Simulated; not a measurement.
**Ra2NCl (space group R-3m, from a cell of Ba2NCl): a workflow**

Computed with an electronic-structure code (plane waves, PAW, 600 eV cutoff): PBEsol, scalar-relativistic, no spin polarisation, Γ-centred 10×10×10 mesh, 0.05 eV Gaussian smearing. The datasets are the program's generated set soft_2.

The structure was built from a prototype; whether the compound forms in it isn't claimed.

The start:

```
Ra Cl N
1.0
     2.21306    1.27771    8.19181
    -2.21306    1.27771    8.19181
     0.00000   -2.55542    8.19181
Ra Cl N
2 1 1
Direct
  0.23146 0.23146 0.23146
  0.76854 0.76854 0.76854
  0.00000 0.00000 0.00000
  0.50000 0.50000 0.50000
```

The first steps of the search for zero pressure:

| run | level | k-mesh | kind | V (Å³/atom) | P (GPa) | gap on the mesh (eV) |
| --- | --- | --- | --- | --- | --- | --- |
| 1 | PBEsol | 6×6×6 | fixed cell | 34.75 | -4.9 | 0.41 |

At which volume does PBEsol reach zero pressure?

29.40 Å³/atom, about 15.4 % under the start.

The steps that followed:

| run | level | k-mesh | kind | V (Å³/atom) | P (GPa) | E − E(final) (meV/atom) | gap on the mesh (eV) |
| --- | --- | --- | --- | --- | --- | --- | --- |
| 2 | PBEsol | 6×6×6 | shape and atoms relaxed, volume fixed | 34.75 | -4.6 | – | 0.45 |
| 3 | PBEsol | 6×6×6 | shape and atoms relaxed, volume fixed | 33.69 | -4.0 | – | 0.50 |
| 4 | PBEsol | 6×6×6 | shape and atoms relaxed, volume fixed | 32.00 | -2.8 | – | 0.59 |
| 5 | PBEsol | 6×6×6 | shape and atoms relaxed, volume fixed | 30.40 | -1.2 | – | 0.69 |
| 6 | PBEsol | 6×6×6 | shape and atoms relaxed, volume fixed | 29.40 | 0.0 | – | 0.76 |
| 7 | PBEsol | 10×10×10 | shape and atoms relaxed, volume fixed | 29.40 | 0.0 | 0.0 | 0.76 |

Cell and atoms are those of this level's equilibrium.

The final structure (symmetry read at 0.01 Å). It takes space group R-3m (No. 166, trigonal). Conventional cell: a = 4.164 Å, b = 4.164 Å, c = 23.493 Å, α = 90.00°, β = 90.00°, γ = 120.00°. Ra (site symmetry 3m) is surrounded by 3 N at 2.85 Å. Around Cl (site symmetry -3m) lie 6 Ra at 3.39 Å. N (site symmetry -3m) has 6 Ra at 2.85 Å as nearest neighbours. (Neighbours are counted to 15 % beyond the shortest distance.)

| atom | site | symmetry | x | y | z |
| --- | --- | --- | --- | --- | --- |
| Ra | 6c | 3m | 0.3333 | 0.6667 | 0.8982 |
| Cl | 3a | -3m | 0.0000 | 0.0000 | 0.0000 |
| N | 3b | -3m | 0.6667 | 0.3333 | 0.8333 |

- At the final geometry the gap, band path included, is 0.76 eV.
- Against the elements' standard states, run alike and uncorrected, the formation energy is -1.22 eV/atom.
- The runs in the table took roughly 15 core-minutes.

**Reading the result.**

Formal charges Ra²⁺, Cl⁻, N³⁻ balance and leave closed shells on every ion, so a band insulator is expected, and the gap is 0.76 eV.

Semilocal functionals underestimate band gaps, commonly by a third or more. No spin–orbit coupling, a notable omission for heavy elements.
